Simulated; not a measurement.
Structure search for Zr₂W

Theory: DFT PBE, scalar-relativistic, plane waves, PAW. Settings: cutoff 420 eV, Γ-centred meshes spaced at most about 0.3 Å⁻¹, and about 0.25 Å⁻¹ or finer for metals (2π included), Gaussian smearing. No spin polarisation.

Formation energies are uncorrected and refer to the elements' standard structures at the same level.

All energies are static (0 K, no zero-point motion). Larger cells and other orderings weren't all tried, so the list isn't exhaustive. Spin–orbit coupling, which can matter for W, is left out.

Invented guesses were relaxed alike, and ends that match in structure were merged. ΔE counts from the first row. Coordination counts all near atoms (those within 1.25 times the shortest distance at each site; a plus sign parts nearer from farther groups; a slash parts the counts of unlike sites). The ends were matched against large subsets of the Crystallography Open Database and the Materials Project, so a missing match doesn't prove that a structure is unreported.

| # | reached from | type and space group | atoms | Å³/atom | coordination | ΔE (meV/atom) | gap on mesh (eV) | in databases |
| --- | --- | --- | --- | --- | --- | --- | --- | --- |
| 1 | Cr2B type (I4/mcm) | I4/mcm (No. 140) | 6 | 21.5 | Zr 4+3+8, W 10 | 0 | 0.00 | no match |
| 2 | AlB2 type (P6/mmm) | P6/mmm (No. 191) | 3 | 19.7 | Zr 5+6, W 2+12 | 101 | 0.00 | no match |
| 3 | anti-CuCl2 type (C2/m) | C2/m (No. 12) | 3 | 20.5 | Zr 10, W 12 | 124 | 0.00 | no match |
| 4 | ordered superstructure of omega | P-6m2 (No. 187) | 3 | 20.3 | Zr 5+6/2+12, W 5+6 | 135 | 0.00 | no match |

The lowest: Space group I4/mcm (No. 140), tetragonal, a = 6.819 Å, c = 5.549 Å. Around Zr lie 4 W at 2.90 Å, 3 Zr at 3.21 Å and 8 Zr at 3.59 Å; W is surrounded by 2 W at 2.77 Å and 8 Zr at 2.90 Å. Its energy over the elements is +0.19 eV/atom. It can't be a ground state, since the elements alone are lower. An observed structure of this formula, if there is one, may be missing.

```xyz
6
Lattice="-3.4094 3.4094 2.7746 3.4094 -3.4094 2.7746 3.4094 3.4094 -2.7746" Properties=species:S:1:pos:R:3 pbc="T T T"
Zr    1.1364    4.5458    0.0000
Zr    2.2730    1.1364    0.0000
Zr    2.2730   -1.1364    2.7746
Zr    1.1364    2.2730    2.7746
W     0.0000    0.0000    1.3873
W     0.0000    0.0000    4.1618
```

The second: Space group P6/mmm (No. 191), hexagonal, a = 4.928 Å, c = 2.809 Å. Zr has 5 Zr at 2.81–2.85 Å and 6 W at 3.17 Å; around W lie 2 W at 2.81 Å and 12 Zr at 3.17 Å. Counting all near atoms, the first has Zr 4+3+8, W 10 and the second has Zr 5+6, W 2+12. Cells relaxed within their symmetry can be saddle points.

Space group P6/mmm (No. 191). a = 4.928 Å, b = 4.928 Å, c = 2.809 Å, α = 90.00°, β = 90.00°, γ = 120.00°
| atom | site | symmetry | x | y | z |
| --- | --- | --- | --- | --- | --- |
| Zr | 2d | -6m2 | 0.3333 | 0.6667 | 0.5000 |
| W | 1a | 6/mmm | 0.0000 | 0.0000 | 0.0000 |

Some structure types and database cells were kept out of the candidates from the start, so a known form may be missing.
